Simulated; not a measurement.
## Mg2CdS3: competing structures

Theory: DFT PBE, scalar-relativistic, plane waves, PAW. Settings: cutoff 420 eV, Γ-centred meshes spaced at most about 0.3 Å⁻¹ (2π included), Gaussian smearing. No spin polarisation.

The zero of energy is the elements' standard structures at the same level; no fitted shifts are applied.

All energies are static (0 K, no zero-point motion). Only the structures computed here compete, so a lower one can exist. Kohn–Sham gaps at this level usually fall short of measured ones. The reference form of S is held partly by dispersion forces, which this level lacks.

Invented guesses were relaxed alike, and ends that match in structure were merged. ΔE counts from the first row. Coordination counts S atoms around Cd and Mg (those within 1.25 times the shortest such distance or 1.15 times the sum of covalent radii; a plus sign parts nearer from farther groups). The ends were matched against large subsets of the Crystallography Open Database and the Materials Project, so a missing match doesn't prove that a structure is unreported.

| # | reached from | type and space group | atoms | Å³/atom | coordination | ΔE (meV/atom) | gap on mesh (eV) | in databases |
| --- | --- | --- | --- | --- | --- | --- | --- | --- |
| 1 | a cell proposed by chemical analogy | Cmc2_1 (No. 36) | 12 | 24.0 | Mg 4, Cd 4 | 0 | 2.56 | no match |
| 2 | a cell proposed by chemical analogy | P-3m1 (No. 164) | 6 | 18.9 | Mg 6, Cd 6 | 57 | 1.69 | no match |
| 3 | a cell proposed by chemical analogy | Immm (No. 71) | 6 | 18.9 | Mg 6, Cd 6 | 61 | 1.47 | no match |
| 4 | a cell proposed by chemical analogy | I4/mmm (No. 139) | 6 | 19.0 | Mg 6, Cd 6 | 63 | 1.25 | no match |
| 5 | a cell proposed by chemical analogy | R3m (No. 160) | 6 | 20.6 | Mg 3+3, Cd 4 | 78 | 1.79 | no match |

The lowest: Space group Cmc2_1 (No. 36), orthorhombic, a = 12.279 Å, b = 7.089 Å, c = 6.622 Å. Mg has 4 S at 2.46–2.47 Å; Cd is surrounded by 4 S at 2.56–2.57 Å; around S on a site of symmetry m lie 2 Mg at 2.46 Å and 2 Cd at 2.56–2.57 Å; around S on a site of symmetry 1 lie 3 Mg at 2.46–2.47 Å and 1 Cd at 2.57 Å. Its energy over the elements is −1.178 eV/atom. A negative formation energy is needed for stability but isn't enough: competing phases decide. An observed structure of this formula, if there is one, may be missing.

```xyz
12
Lattice="6.1393 -3.5445 0.0000 6.1393 3.5445 0.0000 0.0000 0.0000 6.6219" Properties=species:S:1:pos:R:3 pbc="T T T"
Mg    4.0758   -1.1760    3.3015
Mg    8.2027    1.1760    6.6125
Mg    4.0758    1.1760    6.6125
Mg    8.2027   -1.1760    3.3015
Cd    6.1393    2.3362    3.2979
Cd    6.1393   -2.3362    6.6089
S     6.1393    2.2973    5.8701
S     4.0289   -1.1409    5.7722
S     8.2496    1.1409    2.4613
S     6.1393   -2.2973    2.5591
S     4.0289    1.1409    2.4613
S     8.2496   -1.1409    5.7722
```

The second: Space group P-3m1 (No. 164), trigonal, a = 3.764 Å, c = 9.234 Å. Mg has 6 S at 2.63–2.64 Å; Cd is surrounded by 6 S at 2.72 Å; around S on a site of symmetry 3m lie 3 Mg at 2.63 Å and 3 Cd at 2.72 Å; around S on a site of symmetry -3m lie 6 Mg at 2.64 Å. Counting S atoms around Cd and Mg, the first has Mg 4, Cd 4 and the second has Mg 6, Cd 6. Cells relaxed within their symmetry can be saddle points. Some candidate types were left out of the draw beforehand, so a known form may be missing.
